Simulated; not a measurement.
Theory: DFT PBE, scalar-relativistic, plane waves, PAW. Cutoff 420 eV, Γ-centred meshes of about 0.25 Å⁻¹ or finer for metals and 0.3 Å⁻¹ for insulators (2π included), Gaussian smearing. No spin polarisation.

This relaxed Sn2HBr3 cell comes from a structure search over trial cells.

```xyz
6
Lattice="6.2188 0.0000 -0.3432 0.0000 4.1682 0.0000 -3.2508 0.0000 8.4910" Properties=species:S:1:pos:R:3 pbc="T T T"
Sn    1.3948    2.0841    4.4592
Sn    3.0603    0.0000    7.1388
H     2.6563    2.0841    5.9005
Br   -0.1568    2.0841    0.9458
Br    0.3461    0.0000    6.6064
Br    3.0873    0.0000    3.4665
```

Wave vectors count in units of this cell's reciprocal vectors.

Question: Is it a true minimum?

Answer: No. The phonons on a 1×2×1 q mesh of the computed 6-atom cell go imaginary, to 60i cm⁻¹ at q = (0.00, 0.00, 0.00). With atoms moved at random and symmetry off, it falls by 12 meV/atom into P1 (No. 1). Conventional cell: a = 4.320 Å, b = 6.053 Å, c = 8.480 Å, α = 80.2°, β = 89.5°, γ = 71.3°. Sn on its first site is surrounded by 1 H at 1.95 Å, 2 Br at 2.88–2.90 Å and 2 Br at 3.14–3.17 Å; around Sn on its second site lie 1 H at 2.05 Å, 2 Br at 2.69–2.82 Å, 1 H at 3.06 Å, 1 Br at 3.26 Å, 2 Br at 3.55–3.63 Å and 1 Sn at 3.62 Å; H has 2 Sn at 1.95–2.05 Å, 1 Sn at 3.06 Å and 6 Br at 3.09–3.44 Å; around Br on its first site lies 1 Sn at 2.69 Å; 2 more sites not described.

```
Sn H Br
1.0
     4.32028    0.00000    0.00000
     1.94371    5.73202    0.00000
     0.06862    1.50239    8.34594
Sn H Br
2 1 3
Direct
  0.48869 0.05886 0.45987
  0.95414 0.89781 0.11552
  0.58313 0.91398 0.26937
  0.46978 0.07500 0.88609
  0.86474 0.32873 0.22416
  0.13953 0.72563 0.54499
```

Weakly bound directions are ill-defined at this level, which has no dispersion term.

Wall time of the runs, where recorded: PBE cell relaxation (2 runs, 6 atoms), 56 s to 2.5 min each on 1 to 4 threads; PBE phonon run, 28 min on 3 threads. They ran on Intel Xeon at 2.5 GHz (Skylake/Cascade Lake). Launch command of the longest: `dft run input.yaml --threads 3 --pin off --max-ram 7680MiB --backend cpu --events-out ev --progress --plain --runs-dir out`. The times give a sense of scale, and aren't a controlled comparison. The hosts were shared with other jobs. The program was a development build.
